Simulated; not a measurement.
# What a trial cell of TaW relaxes into

All numbers below come from DFT PBE, scalar-relativistic, plane waves, PAW. Cutoff 420 eV, Γ-centred k mesh, Gaussian smearing, no spin polarisation in the final step.

The start puts TaW on the zinc blende structure type (F-43m, No. 216), with Ta in place of Zn, W in place of S, at a guessed volume.

```xyz
2
Lattice="0.0000 2.6116 2.6116 2.6116 0.0000 2.6116 2.6116 2.6116 0.0000" Properties=species:S:1:pos:R:3 pbc="T T T"
Ta    0.0000    0.0000    0.0000
W     3.9174    3.9174    3.9174
```

Cell and atoms relax at zero pressure; the relaxation can't lower the symmetry of the start. After a coarse first stage the cell is made exact in the group found at 0.06 Å.

The zero of energy is the elements' standard structures at the same level; no fitted shifts are applied.

Task: Describe the relaxed structure.

Result: It keeps F-43m (No. 216). The result has the zinc blende structure. Conventional cell: a = 5.955 Å. Ta is coordinated by 4 W at 2.58 Å; W is coordinated by 4 Ta at 2.58 Å.

```
Ta W
1.0
     0.00000    2.97763    2.97763
     2.97763    0.00000    2.97763
     2.97763    2.97763    0.00000
Ta W
1 1
Direct
  0.00000 0.00000 0.00000
  0.75000 0.75000 0.75000
```

Task: What are its volume, energy, density and gap?

Result: The volume per atom is 26.40 Å³ and the density is 11.47 g/cm³. The energy over the elements is 2.77 eV/atom and the gap on the 16×16×16 mesh is 0 eV (a metal).

The final run used a 16×16×16 mesh on its 2-atom cell and 0.10 eV smearing. The k mesh leaves about 4 meV/atom of noise in metals. Spin–orbit coupling is left out. A structure relaxed within its symmetry needn't be a true minimum. The steps took about 110 core-seconds in all.

Cost: 3 runs of about 1.8 core-minutes in all, on Intel Xeon Platinum 8259CL (Skylake/Cascade Lake) (shared hosts).